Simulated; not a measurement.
Level of theory: DFT PBE, scalar-relativistic, plane waves, PAW. All cells share a 420 eV cutoff and Γ-centred k meshes spaced at most about 0.3 Å⁻¹ (about 0.25 or finer for metals, 2π included). No spin polarisation.

All energies are static (0 K, no zero-point motion).

Compare these two cells of Sn2Ge3, each relaxed at this level.

A.

```
CELL_PARAMETERS angstrom
3.83379 0.00000 0.00000
-1.91690 3.32016 0.00000
0.00000 0.00000 9.25899
ATOMIC_POSITIONS crystal
Sn 0.33333 0.66667 0.37447
Sn 0.66667 0.33333 0.62553
Ge 0.00000 0.00000 0.00000
Ge 0.66667 0.33333 0.16526
Ge 0.33333 0.66667 0.83474
```

B.

```
CELL_PARAMETERS angstrom
4.03415 0.00000 0.00000
-2.01707 3.49367 0.00000
0.00000 0.00000 8.66324
ATOMIC_POSITIONS crystal
Sn 0.66667 0.33333 0.81095
Sn 0.33333 0.66667 0.18905
Ge 0.66667 0.33333 0.42895
Ge 0.33333 0.66667 0.57105
Ge 0.00000 0.00000 0.00000
```

Problem. Which arrangement of the elements on these sites is preferred, and by what margin?

Solution. B is lower, by 14 meV/atom. The two share one framework of sites and differ in which element sits where. A has space group P-3m1 (No. 164), 23.6 Å³/atom and no gap on its mesh; B has space group P-3m1 (No. 164), 24.4 Å³/atom and no gap. Counting Ge atoms around Sn (those within 1.25 times the shortest such distance or 1.15 times the sum of covalent radii; a plus sign parts nearer from farther groups), A has Sn 3 and B has Sn 3+4. The lower one is the more open, so pressure narrows the difference. Even the lower one lies +0.18 eV/atom against the reference forms of the elements (uncorrected), so neither is stable at this level. In A, Sn has 3 Ge at 2.94 Å and 3 Sn at 3.21 Å; Ge on a site of symmetry -3m has 6 Ge at 2.69 Å; around Ge on a site of symmetry 3m lie 3 Ge at 2.69 Å and 3 Sn at 2.94 Å. In B, Sn has 3 Ge at 2.85 Å, 3 Ge at 3.12 Å and 1 Ge at 3.31 Å; Ge on a site of symmetry 3m is surrounded by 3 Ge at 2.63 Å, 3 Sn at 3.12 Å and 1 Sn at 3.31 Å; Ge on a site of symmetry -3m is surrounded by 6 Sn at 2.85 Å. Both come from invented guesses. The lowest form computed isn't among them: it has the tetradymite type, space group R-3m (No. 166), 23.7 Å³/atom and lies 20 meV/atom below the best shown.

The k mesh leaves some 4 meV/atom of noise in the energy of each metallic cell.
